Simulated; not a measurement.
**In3B2H3: competing structures**

These are results of DFT PBE, scalar-relativistic, plane waves, PAW, not measurements. All cells share a 420 eV cutoff and Γ-centred k meshes spaced at most about 0.3 Å⁻¹ (about 0.25 or finer for metals, 2π included). No spin polarisation.

The zero of energy is the elements' standard structures at the same level (H₂ as a molecule); no fitted shifts are applied.

Temperature and zero-point effects are left out. Larger cells and other orderings weren't all tried, so the list isn't exhaustive. For metals, differences of a few meV/atom aren't resolved. With hydrogen, zero-point motion can shift formation energies by some tens of meV/atom.

Invented guesses were relaxed alike, and ends that match in structure were merged. ΔE counts from the first row. Coordination counts H atoms around B and In (those within 1.25 times the shortest such distance or 1.15 times the sum of covalent radii; a plus sign parts nearer from farther groups; the shortest distance is added where it is long for a bond; a slash parts the counts of unlike sites).

```
#                                        reached from  type and space group  atoms  Å³/atom                                            coordination  ΔE (meV/atom)  gap on mesh (eV)
1  a relaxed cell, shaken at random and relaxed again            P1 (No. 1)      8     15.6  In 1+2 from 3.3 Å/2+1 from 2.6 Å/2+1 from 2.9 Å, B 1+1              0              0.00
2                                         random cell         Cmmm (No. 65)      8     14.4                             In 1+4/16+8 from 5.0 Å, B 3            351              0.00
3                                         random cell       P-6m2 (No. 187)      8     22.0                                    In 2 from 2.7 Å, B 3            387              0.00
4                                         random cell         Cmmm (No. 65)      8     16.5                                In 2/6, B 2+2 from 2.7 Å            559              0.00
5                                         random cell      P4/mmm (No. 123)      8     15.4                       In 2, B 4 from 2.9 Å/8 from 3.4 Å            560              0.00
```

The lowest: Space group P1 (No. 1), triclinic, a = 3.118 Å, b = 4.930 Å, c = 8.579 Å, α = 106.1°, β = 98.3°, γ = 93.0°. In on its first site is surrounded by 2 H at 2.56–2.58 Å, 1 H at 3.04 Å, 2 B at 3.09–3.23 Å, 2 In at 3.12 Å, 5 H at 3.21–3.47 Å and 5 In at 3.43–3.64 Å; In on its second site has 2 B at 2.48 Å, 2 H at 2.90 Å, 7 In at 3.12–3.51 Å, 2 B at 3.27–3.31 Å and 1 H at 3.30 Å; In on its third site has 10 In at 3.12–3.64 Å and 1 H at 3.28 Å; B on its first site is surrounded by 1 H at 1.22 Å, 1 H at 1.34 Å, 2 B at 1.70–1.79 Å and 1 In at 2.48 Å; H on its first site has 1 B at 1.22 Å, 1 H at 2.04 Å, 1 H at 2.21 Å, 1 H at 2.43 Å, 2 B at 2.51–2.55 Å and 1 In at 2.56 Å; 3 more sites not described. Its energy over the elements is +0.15 eV/atom. The separate elements lie lower, so it is unstable against them. An observed structure of this formula, if there is one, may be missing.

```cif
data_structure
_symmetry_space_group_name_H-M 'P 1'
_symmetry_Int_Tables_number 1
_cell_length_a 3.1175
_cell_length_b 4.9301
_cell_length_c 8.5794
_cell_angle_alpha 106.072
_cell_angle_beta 98.338
_cell_angle_gamma 93.029
_cell_volume 124.77
loop_
_atom_site_label
_atom_site_type_symbol
_atom_site_fract_x
_atom_site_fract_y
_atom_site_fract_z
_atom_site_occupancy
In1 In 0.03093 0.94768 0.23421 1
In2 In 0.79847 0.73801 0.80220 1
In3 In 0.39050 0.33246 0.99291 1
B1 B 0.40227 0.52923 0.51746 1
B2 B 0.93211 0.68733 0.51800 1
H1 H 0.92703 0.93658 0.52280 1
H2 H 0.61664 0.54731 0.39625 1
H3 H 0.40204 0.28139 0.51617 1
```

The second: Space group Cmmm (No. 65), orthorhombic, a = 4.563 Å, b = 5.416 Å, c = 9.336 Å. In on a site of symmetry mm2 is surrounded by 1 H at 2.40 Å, 2 B at 2.81 Å, 4 H at 2.98 Å, 2 In at 3.22 Å and 6 In at 3.53–3.54 Å; around In on a site of symmetry mmm lie 4 In at 3.22 Å and 8 In at 3.53–3.54 Å; B has 3 H at 1.39–1.48 Å and 1 B at 1.61 Å; H on a site of symmetry 2/m has 2 B at 1.39 Å and 2 H at 1.77 Å; 1 more site not described. The shortest distance is 1.22 Å (B–H) in the first and 1.39 Å (B–H) in the second. The first holds B–B chains (shortest 1.70 Å); the second holds B–B pairs (shortest 1.61 Å). Cells relaxed within their symmetry can be saddle points.

```
In B H
1.0
     2.28168   -2.70802    0.00000
     2.28168    2.70802    0.00000
     0.00000    0.00000    9.33552
In B H
3 2 3
Cartesian
  0.0000 0.0000 7.0648
  0.0000 0.0000 2.2707
  2.2817 0.0000 0.0000
  3.0879 0.0000 4.6678
  1.4755 0.0000 4.6678
  1.1408 -1.3540 4.6678
  1.1408 1.3540 4.6678
  0.0000 0.0000 4.6678
```

Some types were kept out of the candidates beforehand, so the set may lack a known form.
